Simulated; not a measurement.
Input file of a DFT run on ThSi2 with the program:

```yaml
crystal:
  lattice:
    - [0.0, 3.4027132751, 3.4027132751]
    - [3.4027132751, 0.0, 3.4027132751]
    - [3.4027132751, 3.4027132751, 0.0]
  atoms:
    - { symbol: Th, position: [0.0, 0.0, 0.0] }
    - { symbol: Si, position: [0.25, 0.25, 0.25] }
    - { symbol: Si, position: [0.75, 0.75, 0.75] }
basis:
  ecutwfc: 420
  ecutrho_ratio: 4
kpoints:
  mp_grid: { grid: [10, 10, 10] }
hamiltonian:
  xc: pbesol
scf:
  occupations: { method: gaussian, width: 0.05 }
output:
  forces: true
  stress: true
  eigenvalues: true
  populations: true
  hubbard: { sites: [{ species: Th, l: f }] }
```

This is a trial structure; measured cells of the compound in the Crystallography Open Database are in space group P6/mmm.

Predict the main results.

Pressure -2.4 GPa, gap on the mesh zero (metallic) (PBEsol, scalar-relativistic).

Output, machine lines left out:

```
Pseudopotentials: kind: paw
Pseudopotential: Th, paw, valence charge 12, recommended cutoff 420 eV (normal), Th.paw
Pseudopotential: Si, paw, valence charge 4, recommended cutoff 420 eV (normal), Si.paw
Crystal: 3 atoms, lattice volume = 78.796 Å³
Basis set: ecut = 420 eV, 1471 PW (Γ), exchange–correlation on 72×72×72 points (8 copies of the dense FFT grid, shifted against one another)
Bands: 14, of which v1, the nominal top of the filled ones, is band 10 counted from 1 (9 counted from 0)
Symmetry: 48 space group operations
Space group: Fm-3m (ITA 225), of the structure as read, at distance tolerance 4.3e-5 Å
k-points: 47 of 1000
Initial density: superposition of atomic densities (neutral atoms: chi_scale 0, normalization atom), corrected by the library's trained network
Initial wavefunctions: pseudopotential atomic-orbital guess
Functional: x = pbesol(κ = 0.804, μ = 0.12346), c = pbesol(β = 0.046)
```

SCF trace (energy estimate counted from the last row):
| iteration | ΔE (eV) | density residual (eV) |
| --- | --- | --- |
| 1 | -2.5e-03 | 1.59e-2 |
| 2 | -5.5e-04 | 5.88e-3 |
| 3 | -8.0e-06 | 6.68e-4 |
| 4 | 3.4e-05 | 6.64e-5 |
| 5 | 3.0e-06 | 1.82e-6 |
| 6 | 0.000 | 7.30e-8 |

```
SCF 1 converged in 6 iterations: F = -14298.439093 eV  dr2 = 7.30e-8
SCF converged after 6 iterations
Free energy (F): -14298.439093 eV
E sigma→0 (E₀):  -14298.436318 eV
Entropy (-TS):   -0.005551 eV (-1.850 meV/atom)
Fermi energy:    8.967687 eV
--- Forces (eV/Å), atoms counted from 1 ---
  atom   1  Th     0.00000000     0.00000000     0.00000000
  atom   2  Si     0.00000000     0.00000000     0.00000000
  atom   3  Si     0.00000000     0.00000000     0.00000000
--- Stress (GPa, compression-positive) ---
       -2.436752       0.000000       0.000000
        0.000000      -2.436752       0.000000
        0.000000       0.000000      -2.436752
  P = ⅓ Tr σ = -2.4368 GPa (-24.368 kbar)
--- Löwdin populations: 3 sites ---
  site symbol       q [e]
     0     Th     11.9951
     1     Si      3.9601
     2     Si      3.9601
--- Occupation matrices: 1 shell (Löwdin-built; ε = 2.00e-2, provisional) ---
  Th0 f_5F -      Tr n = 0.3342  λ = 0.026 0.026 0.026 0.055 0.055 0.055 0.092
```

For elements this heavy, spin–orbit coupling would shift levels and gaps; it isn't included here.

Wall times with 3 atoms in the input: PBEsol single point, 9.3 s; PBE single point, 41 s. They ran on 2 threads (processor not recorded). The times give a sense of scale, and aren't a controlled comparison. The program was a development build.
